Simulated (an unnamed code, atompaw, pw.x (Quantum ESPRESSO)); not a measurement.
## From atom to crystal: PAW (atompaw) potential for Ga (Z = 31)

* Element: Ga
* Generator: atompaw 4.2.0.5
* Type: PAW
* Functional: PBE
* Relativity: scalar-relativistic
* Frozen core: [Ar] 3d10
* Valence charge: 3
* Reference configuration: 4s2 4p1
* Partial waves: 4s (bound): rc 2.65 bohr; 4s channel at -0.2 Ry: rc 2.02 bohr; 4p (bound): rc 2.65 bohr; 4p channel at 0.7 Ry: rc 2.65 bohr; 4d channel at 0.3 Ry: rc 2.10 bohr
* Local potential: troulliermartins scheme with l = 3 at 0 Ry, radius 2.35 bohr
* Core correction: smooth core density matched at 1.85 bohr
* Augmentation charge: besselshape compensation charge, radius 2.00 bohr; PAW radius 2.65 bohr; waves and projectors: custom rrkj gramschmidtortho

Crystal test: diamond Ga in pw.x 7.5, no spin, 8³ k-points, Fermi–Dirac smearing 0.01 Ry, cutoffs 40/400 Ry. The reference is all-electron LAPW (unnamed code) with the same functional, mesh and smearing; V0 and B0 come from Birch–Murnaghan fits to the pressures at five volumes. Errors are pseudo minus all-electron; Δ is the rms difference of the E(V) curves that follow from these fits, minima aligned, over ±6 % about the mean V0. Mesh and smearing are coarse, so the numbers serve the comparison and aren't converged zero-temperature values; the lattice is a test structure that the element need not adopt.

```json
{"V (Å³/atom)": "24.145", "P all-electron (GPa)": "2.17", "P pseudo (GPa)": "1.60"}
{"V (Å³/atom)": "24.781", "P all-electron (GPa)": "1.03", "P pseudo (GPa)": "0.52"}
{"V (Å³/atom)": "25.416", "P all-electron (GPa)": "0.05", "P pseudo (GPa)": "-0.43"}
{"V (Å³/atom)": "26.051", "P all-electron (GPa)": "-0.80", "P pseudo (GPa)": "-1.24"}
{"V (Å³/atom)": "26.687", "P all-electron (GPa)": "-1.53", "P pseudo (GPa)": "-1.94"}
```

All-electron: a0 = 5.883 Å (V0 = 25.45 Å³/atom), B0 = 36.2 GPa.

Pseudopotential: mean pressure error (GPa): -0.48; a0 (Å): 5.857; a0 error (%): -0.44; B0 error (%): +2.3; Δ (meV/atom): 2.7. The largest radius (2.65 bohr) exceeds half the bond length (2.41 bohr), so the spheres overlap, which is one possible source of error among others. The logarithmic derivative shows an extra or strongly shifted pseudo pole above the reference energy (d near 1.95 Ry).

Task: At the middle volume, how do free energy and pressure move when the wave cutoff is lowered (ecutrho held at 400 Ry)?

Result:

```tsv
cutoff (Ry)	shift of F (meV/atom)	shift of P (GPa)
18	+1.1	-0.02
24	+0.3	+0.00
32	+0.1	-0.00
```

The run at the middle volume (29 k-points, 7 iterations) took about 8.6 s on one core of a shared host (Intel(R) Xeon(R) 6975P-C, 192 threads, 1488 GiB, load 71).
